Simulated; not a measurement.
# Ti3AlN: one candidate of a structure search, part 2 of 2

Aim: relax a trial structure of Ti3AlN and see where it ends.

DFT PBE, scalar-relativistic, plane waves, PAW. Earlier steps stand in the parts before.

### 4 Final relaxation

The end of the coarse run is made exact in the group found at a tolerance of 0.06 Å and reduced to its primitive cell.

Contents of input.yaml:

```yaml
crystal:
  lattice:
    - [4.6692762053, 0.0, 0.0]
    - [0.0, 4.6692762053, 0.0]
    - [0.0, 0.0, 4.6692762053]
  atoms:
    - { symbol: Ti, position: [0.5, 0.0, 0.0], spin: 0.64 }
    - { symbol: Ti, position: [0.0, 0.5, 0.0], spin: 0.64 }
    - { symbol: Ti, position: [0.0, 0.0, 0.5], spin: 0.64 }
    - { symbol: Al, position: [0.0, 0.0, 0.0] }
    - { symbol: "N", position: [0.5, 0.5, 0.5], spin: -0.48 }
basis:
  ecutwfc: 420
kpoints:
  mp_grid: { grid: [8, 8, 8] }
hamiltonian:
  xc: pbe
scf:
  occupations: { method: gaussian, width: 0.1 }
output:
  forces: true
  stress: true
  eigenvalues: true
  populations: true
magnetization:
  spin_polarized: true
relax:
  adjacent_minimum: "off"
  f_tol: 0.01
  max_steps: 80
  cell: { stress_tol: 0.05 }
```

Run with:

```sh
> dft run input.yaml --threads 1 --pin off --max-ram 2560MiB --backend cpu --events-out ev --progress --plain --runs-dir out
```

Log, cut to the lines that bear on the results:

```text
Warning: RAYON_NUM_THREADS=1 ignored (pool sized by the plan → 1); use --threads N
[...]
Pseudopotentials: kind: paw
Pseudopotential: Ti, paw, valence charge 12, recommended cutoff 420 eV (normal), Ti.paw
Pseudopotential: Al, paw, valence charge 3, recommended cutoff 420 eV (normal), Al.paw
Pseudopotential: N, paw, valence charge 5, recommended cutoff 420 eV (normal), N.paw
Functional definition: PBE
[...]
Crystal: 5 atoms, lattice volume = 101.800 Å³
Basis set: ecut = 420 eV, 1935 PW (Γ), exchange–correlation on 64×64×64 points (8 copies of the dense FFT grid, shifted against one another)
Bands: 29, of which v1, the nominal top of the filled ones, is band 22 counted from 1 (21 counted from 0)
Symmetry: 48 space group operations
Space group: Pm-3m (ITA 221), of the structure as read, at distance tolerance 4.7e-5 Å
[...]
  P = ⅓ Tr σ = -0.0136 GPa (-0.136 kbar)
--- Band table (eV; the first three rows and the last of 70) ---
[...]
--- Relaxed structure (1 steps of the walk, 1 accepted, 1 SCFs on fresh bases) ---
  F+E_penalty+E_count = -8411.87142012 eV   max|allowed force component| = 7.831e-29 eV/Å   (the final SCF, on the basis selected at the relaxed cell)
  cell:  # Å, volume = 101.8002 Å³
    - [4.6692762053, 0.0, 0.0]
    - [0.0, 4.6692762053, 0.0]
    - [0.0, 0.0, 4.6692762053]
  atoms:
    - { symbol: Ti, position: [0.49999999999999994, 0.0, 0.0] }
    - { symbol: Ti, position: [0.0, 0.49999999999999994, 0.0] }
    - { symbol: Ti, position: [0.0, 0.0, 0.49999999999999994] }
    - { symbol: Al, position: [0.0, 0.0, 0.0] }
    - { symbol: N, position: [0.49999999999999994, 0.49999999999999994, 0.49999999999999994] }
--- Löwdin populations: 5 sites ---
  site symbol       q [e]    m [muB]
     0     Ti     11.3219     0.9208
     1     Ti     11.3219     0.9208
     2     Ti     11.3219     0.9208
     3     Al      3.8645     0.0181
     4      N      5.7690    -0.4815
  spilling = 0.009109 (of n_electrons = 44.000000)
```

It took 17 s on 1 thread of Intel Xeon 6975P-C (Granite Rapids), shared host; peak memory 0.52 GiB.

The steps of the relaxation:

```csv
step,E - E(step 1) (eV/cell),largest force component (eV/Å),pressure (GPa),volume (Å³)
1,0.0000,0.0000,-0.01,101.80
2,0.0000,0.0000,-0.01,101.80
```

Step 1 is the start. Step 2 repeats the geometry before it on a plane-wave basis chosen anew for that cell, so its energy need not be comparable with the rows above.

|  | before | after | change |
| --- | --- | --- | --- |
| a (Å) | 4.669 | 4.669 | 0.0 % |
| b (Å) | 4.669 | 4.669 | 0.0 % |
| c (Å) | 4.669 | 4.669 | 0.0 % |
| volume (Å³/atom) | 20.36 | 20.36 | 0.0 % |
| shortest distance (Å) | 2.335 | 2.335 | 0.0 % |
| space group (0.01 Å) | Pm-3m | Pm-3m | same |

Forces and stress were held to the start's 48 operations: a distortion of lower symmetry was not tested.

Per atom:

```
atom  moment in the atom's sphere (μB)  Löwdin electrons
 Ti1                              0.55             11.32
 Ti2                              0.55             11.32
 Ti3                              0.55             11.32
 Al4                              0.00              3.86
  N5                             -0.44              5.77
```

The Löwdin counts miss 0.40 of the 44 electrons, which the atomic orbitals do not span, so they are no charges.

### 5 A run with other settings

Changes to input.yaml since step 4:

```diff
@@ -14,3 +14,3 @@
 kpoints:
-  mp_grid: { grid: [8, 8, 8] }
+  mp_grid: { grid: [1, 1, 1] }
 hamiltonian:
@@ -19,13 +19,8 @@
   occupations: { method: gaussian, width: 0.1 }
+  max_iter: 100
 output:
   forces: true
+  eigenvalues: true
   stress: true
-  eigenvalues: true
-  populations: true
 magnetization:
   spin_polarized: true
-relax:
-  adjacent_minimum: "off"
-  f_tol: 0.01
-  max_steps: 80
-  cell: { stress_tol: 0.05 }
```

Run with:

```sh
> dft run input.yaml --threads 1 --pin off --max-ram 2560MiB --backend cpu --events-out ev --progress --plain --runs-dir out
```

Log, cut to the lines that bear on the results:

```text
Warning: RAYON_NUM_THREADS=1 ignored (pool sized by the plan → 1); use --threads N
[...]
[... 5 set-up lines as earlier in the session ...]
[...]
Crystal: 5 atoms, lattice volume = 101.800 Å³
Basis set: ecut = 420 eV, 1935 PW (Γ), exchange–correlation on 64×64×64 points (8 copies of the dense FFT grid, shifted against one another)
Bands: 29, of which v1, the nominal top of the filled ones, is band 22 counted from 1 (21 counted from 0)
[... 2 set-up lines as earlier in the session ...]
[...]
Absolute magnetization: 5.1532 μB (∫|ρ↑−ρ↓|, with the PAW one-centre terms)
Spin contamination: 1.0272 ħ² per cell (⟨S²⟩ above its minimum at these occupations)
Per-site moments (μB) at R_I (Å): [(0.3559438871121118, 0.963038217343125), (0.3559438871121119, 0.963038217343125), (0.3559438871121114, 0.963038217343125), (0.31370240599055693, 0.963038217343125), (-1.5511511511513851, 1.3619417080502558)]
Free energy (F): -8408.753257 eV
[...]
E sigma→0 (E₀):  -8408.753257 eV
Fermi energy:    7.372749 eV
[...]
--- Forces (eV/Å), atoms counted from 1 ---
  atom   1  Ti     0.00000000    -0.00000000    -0.00000000
  atom   2  Ti     0.00000000    -0.00000000     0.00000000
  atom   3  Ti     0.00000000     0.00000000    -0.00000000
  atom   4  Al     0.00000000    -0.00000000     0.00000000
  atom   5  N      0.00000000    -0.00000000     0.00000000
[...]
--- Stress (GPa, compression-positive) ---
       -3.893056       0.000000       0.000000
        0.000000      -3.893056       0.000000
        0.000000       0.000000      -3.893056
  P = ⅓ Tr σ = -3.8931 GPa (-38.931 kbar)
--- Band table (eV) ---
[...]
```

Wall time 1.5 s (1 thread of Intel Xeon 6975P-C (Granite Rapids), shared host); peak memory 0.35 GiB.

### 6 Can this result be trusted?

This run ends as converged, with warnings (stability check not made). Convergence says nothing about whether the input makes sense.

In the input, kpoints.mp_grid.grid is [1, 1, 1]. One k-point can't sample the Brillouin zone of so small a cell.

The way back: set kpoints.mp_grid.grid to [8, 8, 8].

```
    run     ending    energy change  pressure (GPa)  gap (eV)  abs. moment (μB)  force (eV/Å)  cycles   time
 step 4  converged                0             0.0      0.00              3.33          0.00       -   17 s
altered  converged  +623.6 meV/atom            -3.9      0.84              5.15          0.00      26  1.5 s
```

Changing the k-point mesh moves the energy by +623.6 meV/atom, and the pressure goes from 0.0 to -3.9 GPa, a gap of 0.84 eV opens on the mesh and the absolute moment goes from 3.33 to 5.15 μB. The energy is not variational in the mesh, so the sign tells nothing. The moments differ too, so a change of magnetic state is mixed in. A gap read on a mesh depends on which points the mesh holds, and a coarse mesh shifts the density too.

### 7 What came out

The summary covers parts 1 to 2. Changes of volume or cell count from the first structure of part 1.

```
                                                              quantity                                                                      value
                                symmetry at the end (tolerance 0.05 Å)                                                space group Pm-3m (No. 221)
                                                     conventional cell  a = 4.669 Å, b = 4.669 Å, c = 4.669 Å, α = 90.00°, β = 90.00°, γ = 90.00°
                                                                volume                                                              20.36 Å³/atom
energy over the elements (uncorrected; H, N, O, F and Cl as molecules)                                                              +1.73 eV/atom
                                                       gap on the mesh                                                               none (metal)
                                                          total moment                                                               2.44 μB/cell
```

In words: The space group Pm-3m (No. 221) is kept, and the volume per atom grows by 46.3 % from the first guess. The formation energy is positive, so the separate elements lie lower. No finished test with a distortion of lower symmetry is shown, so the end may be a saddle point. Other magnetic orders were not searched.
